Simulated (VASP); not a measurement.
A run of VASP 6.6.1:

The input INCAR:

```
AGGAC = 0.0
ALGO = Fast
EDIFF = 1E-7
ENCUT = 400
GGA = MK
ISIF = 2
ISMEAR = 0
ISYM = 0
LASPH = True
LCHARG = False
LREAL = False
LUSE_VDW = True
LWAVE = False
NBANDS = 20
NELM = 80
PARAM1 = 0.1234
PARAM2 = 0.711357
PREC = Accurate
SIGMA = 0.01
ZAB_VDW = -1.8867
```

Contents of KPOINTS:

```
k-points
0
Gamma
  1 1 1
```

The input POSCAR:

```
H3C3Cl                                  
1.0
   14.5438257926      0.0000000000      0.0000000000
    0.0000000000     15.0438257926      0.0000000000
    0.0000000000      0.0000000000     15.5438257926
  C               Cl              H             
     3     1     3
Selective dynamics
Direct
     0.5747489788000024    0.4197757299000031    0.5307713942999968   F   F   F
     0.5194940365829439    0.4759317160596336    0.5099616349806922   T   T   T
     0.4530978380196203    0.5425098189856398    0.4852682466343077   T   T   T
     0.5070640420755060    0.6450796838036741    0.4511122269732024   T   T   T
     0.6242294279020585    0.3705885341518627    0.5490070062565697   T   T   T
     0.4077176075263048    0.5598839423940642    0.5391682950567935   T   T   T
     0.4107684839035208    0.5199255523886261    0.4310079962448125   T   T   T
```

Potentials or basis: VASP PAW PBE potentials, release 64 (C, Cl, H).

Launch:

```console
$ cat potpaw_PBE.64/C/POTCAR potpaw_PBE.64/Cl/POTCAR potpaw_PBE.64/H/POTCAR > POTCAR
$ mpirun -np 4 vasp_gam > vasp.out
```

Hardware: 4 MPI ranks on Intel(R) Xeon(R) 6975P-C (Granite Rapids) (shared host).

Task: How long does it take, and how much memory?

Result: Run time: 11 min on 4 MPI ranks on Intel(R) Xeon(R) 6975P-C (Granite Rapids), on a shared host, peak memory 1.7 GiB a rank. Counts: scf iterations 33, k points 1.
